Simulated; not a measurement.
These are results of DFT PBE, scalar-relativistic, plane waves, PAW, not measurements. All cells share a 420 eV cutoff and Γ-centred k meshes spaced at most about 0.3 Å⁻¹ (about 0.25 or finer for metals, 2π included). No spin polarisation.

Temperature and zero-point effects are left out.

Two forms of Ge₃Cl were relaxed alike.

A.

Space group P6_3/mmc (No. 194). a = 7.638 Å, b = 7.638 Å, c = 3.708 Å, α = 90.00°, β = 90.00°, γ = 120.00°
```
atom  site  symmetry       x       y       z
  Ge    6h       mm2  0.2903  0.1451  0.7500
  Cl    2d      -6m2  0.6667  0.3333  0.2500
```

B.

Space group I4/mmm (No. 139). a = 3.829 Å, b = 3.829 Å, c = 12.088 Å, α = 90.00°, β = 90.00°, γ = 90.00°
| atom | site | symmetry | x | y | z |
| --- | --- | --- | --- | --- | --- |
| Ge | 2b | 4/mmm | 0.5000 | 0.5000 | 0.0000 |
| Ge | 4d | -4m2 | 0.5000 | 0.0000 | 0.2500 |
| Cl | 2a | 4/mmm | 0.0000 | 0.0000 | 0.0000 |

Task: Which is lower in energy, and by how much?

Result: A is lower, by 126 meV/atom. A has space group P6_3/mmc (No. 194), 23.4 Å³/atom and no gap on its mesh; B has space group I4/mmm (No. 139), 22.2 Å³/atom and no gap. Counting Ge atoms around Cl (those within 1.25 times the shortest such distance or 1.15 times the sum of covalent radii; a plus sign parts nearer from farther groups; the shortest distance is added where it is long for a bond), A has Cl 6+6 from 3.1 Å and B has Cl 4 from 2.7 Å. Even the lower one lies +0.12 eV/atom against the reference forms of the elements (uncorrected), a margin that errors in the energy of the gaseous reference can exceed. In A, Ge has 4 Ge at 2.67 Å, 2 Cl at 3.10 Å, 2 Ge at 3.33 Å, 2 Ge at 3.71 Å and 2 Cl at 3.83 Å; around Cl lie 6 Ge at 3.10 Å, 2 Cl at 3.71 Å and 6 Ge at 3.83 Å. In B, around Ge on a site of symmetry 4/mmm lie 4 Cl at 2.71 Å; Ge on a site of symmetry -4m2 has 4 Ge at 2.71 Å; Cl has 4 Ge at 2.71 Å. Both come from invented guesses.

Weakly bound directions are ill-defined at this level, which has no dispersion term (I4/mmm), and this can change margins and order among such cells. In I4/mmm an odd number of electrons in the primitive cell allows no gap without spin; a larger cell or a magnetic state could open one. Cells relaxed within their symmetry can be saddle points.

The hexagonal form is favoured even though its shortest Ge-Cl contacts are longer, at 3.10 Å against 2.71 Å, so closer Ge-Cl approach does not set the order. One possible reason is Ge-Ge bonding: in A every Ge has Ge as its nearest neighbours, whereas in B the Ge sharing a plane with Cl has only Cl at short range. Missing attraction between the flat layers of B could also account for part of the difference.

Neither arrangement suits the chemistry of the elements. Germanium normally forms short, directional covalent bonds to chlorine, but here all Ge-Cl contacts are far longer, and even the Ge-Ge contacts are stretched relative to elemental germanium. The absence of a gap in A is not forced by its electron count, which is even, and probably reflects overlapping bands from this delocalised, incompletely saturated Ge framework. Whether other structures of this composition would also lack a gap cannot be told from these two. Separation into germanium and its molecular or lower chlorides, the natural competing route, remains untested.
